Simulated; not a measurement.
The cell is an ordered 8-atom cell of B₄SbP₃ on the zincblende lattice (Amm2); cell and atoms were relaxed with r2SCAN. The symmetry is Amm2 (No. 38, orthorhombic); a = 3.332 Å, b = 6.685 Å, c = 9.472 Å in the conventional setting, 13.18 Å³ an atom. P has 4 B at 1.99–2.05 Å; P has 4 B at 1.93–2.08 Å; Sb has 4 B at 2.15–2.19 Å and 2 Sb at 3.33 Å; B has 4 P at 2.05–2.08 Å; B has 3 P at 1.99–2.00 Å and 1 Sb at 2.19 Å; B has 2 P at 1.93 Å and 2 Sb at 2.15 Å.

```xyz
8
Lattice="3.3316 0.0000 0.0000 0.0000 3.3424 4.7361 0.0000 -3.3424 4.7361" Properties=species:S:1:pos:R:3 pbc="T T T"
P     0.0000    0.0000    0.0270
P     1.6658   -1.6404    2.3636
P     1.6658    1.6404    2.3636
Sb    0.0000    0.0000    4.7304
B     1.6658    0.0000    8.3024
B     0.0000    1.7833    5.9938
B     0.0000   -1.7833    5.9938
B     1.6658    0.0000    3.3777
```

The questions ask for values computed with a PAW code on this geometry. These are computed values for a non-magnetic cell that may be hypothetical; none is a measurement.

Given (8×6×6 mesh): The PBE gap is indirect, 0.46 eV (Γ to T), below the direct gap of 0.62 eV at Γ.

Task: What does r2SCAN give for the gap (8×6×6 mesh)?

Result: The r2SCAN gap is indirect, 0.58 eV (Γ to T), below the direct gap of 0.73 eV at Γ. The gap differs by +0.12 eV from PBE's.

Task: Estimate the gap with HSE06 on 4×4×4.

Result: With HSE06 the valence top lies at Γ and the conduction bottom at T, 1.08 eV higher; the smallest vertical gap, at Γ, is 1.23 eV. The gap differs by +0.62 eV from PBE's.

Task: Estimate the gap with PBE0 on 4×4×4.

Result: With PBE0 the valence top lies at Γ and the conduction bottom at T, 1.77 eV higher; the smallest vertical gap, at Γ, is 1.92 eV. The gap differs by +1.31 eV from PBE's.

Task: Roughly how does the cost of the PBE+SOC run (8×6×6) compare with r2SCAN's (8×6×6)?

Result: About 3 times as much (4 core-minutes against 80 core-seconds, on 4 threads of Intel(R) Xeon(R) Processor @ 2.50GHz (Skylake/Cascade Lake), with other jobs on the host).

Task: Going by these computed values, what does each step up buy?

Result: r2SCAN covers 18 % of the step from PBE to HSE06, while HSE06 needs about 9 times r2SCAN's cost (on a coarser mesh). For gaps to 0.1 eV, spin-orbit coupling (up to 0.01 eV here) can be left out. All these functionals give a gap of the same kind, indirect.

Only the levels marked +SOC include spin-orbit coupling.

The meshes of the hybrids are coarse, so their gaps aren't converged to the digits shown.
